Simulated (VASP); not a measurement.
Wanted: the native input for a VASP 6.6.1 run.

* Task: single point
* Functional: PBE
* Dispersion: D3(BJ)
* Potentials or basis: VASP PAW PBE potentials, release 64 (Si, Ge_d)
* Cutoff: 520 eV
* k mesh: 12 × 12 × 1
* Occupations: gaussian, width 0.1 eV
* Spin: no spin polarisation
* Dipole correction: yes
* Further INCAR settings: ALGO = Fast; EDIFF = 1e-07; NBANDS = 26

The structure of SiGe lies in POSCAR:

```
SiGe
1.0
    3.9205605378      0.0000000000      0.0000000000
   -1.9602802689      3.3953050228      0.0000000000
    0.0000000000      0.0000000000     34.9528830653
Si Ge
2 2
Direct
    0.3333333333      0.6666666667      0.4730337464
    0.3333333333      0.6666666667      0.5544182676
    0.6666666667      0.3333333333      0.4444122119
    0.6666666667      0.3333333333      0.5281357742
```

The cell was built by a generator and needn't be a form met in nature.

These files were run (other wordings do the same):

INCAR

```
  PREC = Accurate
  ENCUT = 520
  EDIFF = 1E-7
  ISMEAR = 0
  SIGMA = 0.1
  LREAL = F
  LASPH = T
  NELM = 100
  ALGO = Fast
  ISIF = 2
  LWAVE = F
  LCHARG = F
  LDIPOL = T
  IDIPOL = 3
  DIPOL = 0.5 0.5 0.500
  GGA = PE
  IVDW = 12
  NBANDS = 26
```

KPOINTS

```
regular mesh
0
Gamma
  12 12 1
```

Potentials or basis: VASP PAW PBE potentials, release 64 (Si, Ge_d).

The run is started by

```sh
$ cat potpaw_PBE.64/Si/POTCAR potpaw_PBE.64/Ge_d/POTCAR > POTCAR
$ mpirun -np 1 vasp_std > vasp.out
```

Results of the run:

```yaml
Largest_force: 0.016 eV/Å
Band_gap_on_the_k_mesh: none (metal or under the smearing width)
Dispersion_energy_per_atom: -0.234 eV
```

Run time: 15 min on 1 thread of Intel(R) Xeon(R) Platinum 8375C CPU @ 2.90GHz (Ice Lake), on a shared host, peak memory 0.62 GiB.
